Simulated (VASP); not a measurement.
# AlN, Bader charges: which settings are enough?

AlN, P6_3mc (no. 186), 4 atoms in the cell. R2SCAN, Bader analysis of the density; PAW potentials Al, N (PBE set). VASP 6.6.1.

Wanted: Bader charges within 0.02 e; Bader volumes within 2 %.

Bader charges: positive where electrons are lost; found after the run by Yu and Trinkle's weights, with regions from AECCAR0 + AECCAR2 (from CHGCAR where LAECHG is off, as in the naive input) and electrons from CHGCAR.

POSCAR:
```
AlN
1.0
    3.1130000000      0.0000000000      0.0000000000
   -1.5565000000      2.6959370820      0.0000000000
    0.0000000000      0.0000000000      4.9810000000
Al N
2 2
Direct
    0.6666666667      0.3333333333      0.5000000000
    0.3333333333      0.6666666667      0.0000000000
    0.6666666667      0.3333333333      0.8800000000
    0.3333333333      0.6666666667      0.3800000000
```

The series start from Fine FFT grid: 48 × 48 × 80; Cutoff ENCUT (eV): 500; k mesh: 7 × 7 × 4; PREC: Accurate. Each series keeps the choices made before it, and each single choice may use up half of a tolerance.

## Fine FFT grid

| Fine FFT grid | Bader charges, largest deviation (e) | Bader volumes, largest deviation against the largest value | SCF iterations | Time (s) |
|---|---|---|---|---|
| 28 × 28 × 42 | 0.037 | 1.3 % | 24 | 17 |
| 36 × 36 × 56 | 0.024 | 0.83 % | 24 | 15 |
| 48 × 48 × 80 | 0.014 | 0.48 % | 24 | 22 |
| 64 × 64 × 100 | 0.008 | 0.28 % | 24 | 31 |
| 80 × 80 × 126 | 0.004 | 0.15 % | 24 | 38 |
| 98 × 98 × 160 | 0.002 | 0.064 % | 24 | 67 |
| 120 × 120 × 192 (reference) | 0.000 | 0 % | 24 | 112 |

## Cutoff ENCUT (eV)

| Cutoff ENCUT (eV) | Bader charges, largest deviation (e) | Bader volumes, largest deviation against the largest value | SCF iterations | Time (s) |
|---|---|---|---|---|
| 250 | 0.015 | 0.41 % | 23 | 20 |
| 300 | 0.004 | 0.43 % | 20 | 25 |
| 350 | 0.004 | 0.1 % | 22 | 25 |
| 400 | 0.000 | 0.1 % | 23 | 26 |
| 500 | 0.001 | 0.035 % | 24 | 31 |
| 600 | 0.000 | 0.024 % | 23 | 31 |
| 750 (reference) | 0.000 | 0 % | 22 | 37 |

## k mesh

| k mesh | Bader charges, largest deviation (e) | Bader volumes, largest deviation against the largest value | SCF iterations | Time (s) |
|---|---|---|---|---|
| 3 × 3 × 2 | 0.005 | 0.12 % | 20 | 13 |
| 4 × 4 × 3 | 0.001 | 0.018 % | 20 | 13 |
| 6 × 6 × 3 | 0.000 | 0.0059 % | 20 | 15 |
| 7 × 7 × 4 | 0.000 | 0 % | 20 | 25 |
| 9 × 9 × 5 | 0.000 | 0.0059 % | 20 | 19 |
| 11 × 11 × 6 | 0.000 | 0.0059 % | 20 | 26 |
| 14 × 14 × 8 (reference) | 0.000 | 0 % | 20 | 41 |

## PREC

| PREC | Bader charges, largest deviation (e) | Bader volumes, largest deviation against the largest value | SCF iterations | Time (s) |
|---|---|---|---|---|
| Accurate | 0.000 | 0 % | 20 | 13 |
| Normal | 0.001 | 0.047 % | 23 | 15 |

## Question

The rows run from the loosest to the tightest (no order: PREC). For each series: choose the loosest value from which every tighter one stays within half of the tolerance; where there is no order, keep the first row unless others stay within half of the tolerance and take at least 30 % less time, and then take the fastest.

## Answer

- Fine FFT grid: 64 × 64 × 100
- Cutoff ENCUT (eV): 300
- k mesh: 3 × 3 × 2
- PREC: Accurate

## All choices together

| Input | Bader charges, largest deviation (e) | Bader volumes, largest deviation against the largest value | Time (s) |
|---|---|---|---|
| pseudo valence density as the reference, default grid (naive) | 0.575 | 22 % | 15 |
| chosen settings | 0.002 | 0.26 % | 13 |
| reference settings throughout | 0.000 | 0 % | 211 |

The tolerance is met.

Values of the reference run: Bader charges: 2.425, 2.425, -2.425, -2.425 e; Bader volumes: 3.833, 3.833, 17.07, 17.07 Å³.

## The input

INCAR:
```
ALGO     = Normal         # electronic algorithm
EDIFF    = 1E-6           # SCF threshold, eV
ENCUT    = 300            # plane-wave cutoff, eV
ISMEAR   = 0              # smearing method
KPAR     = 4            
LAECHG   = True         
LASPH    = True           # aspherical terms in the spheres
LCHARG   = True           # write CHGCAR
LMIXTAU  = True         
LORBIT   = 11             # projections on sites
LREAL    = False          # projectors in reciprocal space
LWAVE    = False          # write WAVECAR
METAGGA  = R2SCAN         # meta-GGA
NBANDS   = 16             # bands
NELM     = 120            # most SCF steps
NGXF     = 64           
NGYF     = 64           
NGZF     = 100          
PREC     = Accurate       # precision mode
SIGMA    = 0.02           # smearing width, eV
```

KPOINTS:
```
Automatic mesh
0
Gamma
  3 3 2
  0 0 0
```

Commands:
```
cat potpaw_PBE.64/Al/POTCAR potpaw_PBE.64/N/POTCAR > POTCAR
mpirun -np 4 vasp_std > vasp.out
```

Limits: the charges usually drift with the spacing of the fine grid, so the finest grid run can still be off by some thousandths to hundredths of an electron.

The chosen input took VASP 6.6.1 13 s on 4 cores (Intel Xeon Platinum 8488C (Sapphire Rapids)), a shared host.

## An input that fails: density file switched off

It ends without the result that was asked for.

Changes against the starting input:
```
- LCHARG = True
+ LCHARG = False
```
